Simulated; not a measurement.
ZrTiO₄ on the sites of tetragonal HfO2 (relaxed group P2_1/m) (it has left that coordination) was put through the program (plane waves). The cell was relaxed beforehand with r2SCAN.

The cell:
```cif
data_structure
_symmetry_space_group_name_H-M 'P 1'
_symmetry_Int_Tables_number 1
_cell_length_a 5.3081
_cell_length_b 3.4191
_cell_length_c 7.3665
_cell_angle_alpha 90.000
_cell_angle_beta 102.658
_cell_angle_gamma 90.000
_cell_volume 130.45
loop_
_atom_site_label
_atom_site_type_symbol
_atom_site_fract_x
_atom_site_fract_y
_atom_site_fract_z
_atom_site_occupancy
Zr1 Zr 0.75189 0.75000 0.83280 1
Zr2 Zr 0.24811 0.25000 0.16720 1
O1 O 0.05874 0.25000 0.87330 1
O2 O 0.55651 0.25000 0.86358 1
O3 O 0.44349 0.75000 0.13642 1
O4 O 0.94126 0.75000 0.12670 1
Ti1 Ti 0.77892 0.75000 0.33648 1
Ti2 Ti 0.22108 0.25000 0.66352 1
O5 O 0.09107 0.25000 0.39577 1
O6 O 0.61534 0.25000 0.36196 1
O7 O 0.38466 0.75000 0.63804 1
O8 O 0.90893 0.75000 0.60423 1
```

What the program printed (shortened):
```
Pseudopotential: Zr, paw, valence charge 12, recommended cutoff 500 eV
Pseudopotential: O, paw, valence charge 6, recommended cutoff 500 eV
Pseudopotential: Ti, paw, valence charge 12, recommended cutoff 500 eV
Crystal: 12 atoms, lattice volume = 130.445 Å³
Basis set: ecut = 500 eV, 3311 PW (Γ)
Bands: 60, of which v1, the nominal top of the filled ones, is band 48 counted from 1 (47 counted from 0)
Symmetry: 4 space group operations
k-points: 52 of 96 (irreducible under 1 space group operation, time reversal used)
preconditioner: auto → Resta (q_TF=auto, 2.592 Å⁻¹)  ε∞=4.8  [insulator: Δε(μ)=3.760 eV  ℏωp=28.3 eV]
SCF 1 converged in 13 iterations: F = -17968.286558 eV  dr2 = 1.22e-12
SCF 1 converged in 6 iterations: F = -17967.981635 eV  dr2 = 1.40e-8
SCF converged after 13 iterations
Free energy (F): -17968.286558 eV
Fermi energy:    9.723125 eV
--- Per-component energies (eV) ---
  E_band       = -617.102204
  E_kinetic    = 2631.468717
  E_local      = -5514.053180
  E_nonlocal   = 532.889910
  E_hartree    = 1992.912570
  E_xc         = -1094.255806
  E_vxc        = -1546.464374
  E_paw        = -9326.986936
  E_vpaw       = -804.352079
  E_vtau       = 97.575251
  E_ewald      = -7189.178327
  E_core_change = -1.091925
--- Dielectric response (ions clamped): 3 representative field directions + reference, inside a basis on a mesh of 96 k-points ---
  ε∞ (high-frequency dielectric tensor):
        5.272815     0.000000     0.080393
        0.000000     6.165270     0.000000
        0.080393     0.000000     5.491480
  Born effective charges Z* (e; rows j = field, columns β = displacement):
    site 0:
         5.30248    0.00000   -0.15275
         0.00000    5.42485    0.00000
        -0.15859    0.00000    5.27984
    site 1:
         5.30248    0.00000   -0.15275
         0.00000    5.42485    0.00000
        -0.15859    0.00000    5.27984
    site 2:
        -2.42153    0.00000    0.36693
         0.00000   -1.98750    0.00000
         0.29483    0.00000   -3.81398
    site 3:
        -2.69216    0.00000   -0.41694
         0.00000   -3.50432    0.00000
        -0.28701    0.00000   -1.56226
    site 4:
        -2.69216    0.00000   -0.41694
         0.00000   -3.50432    0.00000
        -0.28701    0.00000   -1.56226
    site 5:
        -2.42153    0.00000    0.36693
         0.00000   -1.98750    0.00000
         0.29483    0.00000   -3.81398
    site 6:
         4.20091    0.00000    0.29214
         0.00000    6.27548    0.00000
         0.27284    0.00000    5.10152
    site 7:
         4.20091    0.00000    0.29214
         0.00000    6.27548    0.00000
         0.27284    0.00000    5.10152
    site 8:
        -2.08738    0.00000    0.30742
         0.00000   -2.00798    0.00000
         0.20404    0.00000   -3.88098
    site 9:
        -2.30233    0.00000   -0.39681
         0.00000   -4.20053    0.00000
        -0.32611    0.00000   -1.12415
    site 10:
        -2.30233    0.00000   -0.39681
         0.00000   -4.20053    0.00000
        -0.32611    0.00000   -1.12415
    site 11:
        -2.08738    0.00000    0.30742
         0.00000   -2.00798    0.00000
         0.20404    0.00000   -3.88098
  ε∞ is read to err by 2.7e-2, Z* by 2.5e-2 e
```

Q: What input produced it? Give the YAML.

A:
```yaml
crystal:
  # lattice and atoms as above
kpoints:
  mp_grid: { grid: [4, 6, 4] }
hamiltonian:
  xc: r2scan
scf:
  occupations: { method: fixed }
dielectric: {}
```
The term E_vtau belongs to a meta-GGA, which reads the kinetic-energy density. There is no exchange loop, so no exact exchange. A response with clamped ions alone is the dielectric block. Close relatives of this functional can't be ruled out from these lines alone. This is the file that was run; thresholds and some counts can't be read off the log exactly.

Q: What wall time did it need on 1 × NVIDIA H100 80GB HBM3 with 2 threads of AMD EPYC 7R13 Processor (Zen 3) (shared host), and how much host memory at the peak?

A: About 2.1 min, with a peak of 3.7 GiB.

The structure was generated, not taken from experiment, and needn't be the ground state; spin polarisation is off.

For a response run the program warns that the ground state's bands aren't all converged, so ε∞ carries an extra error.
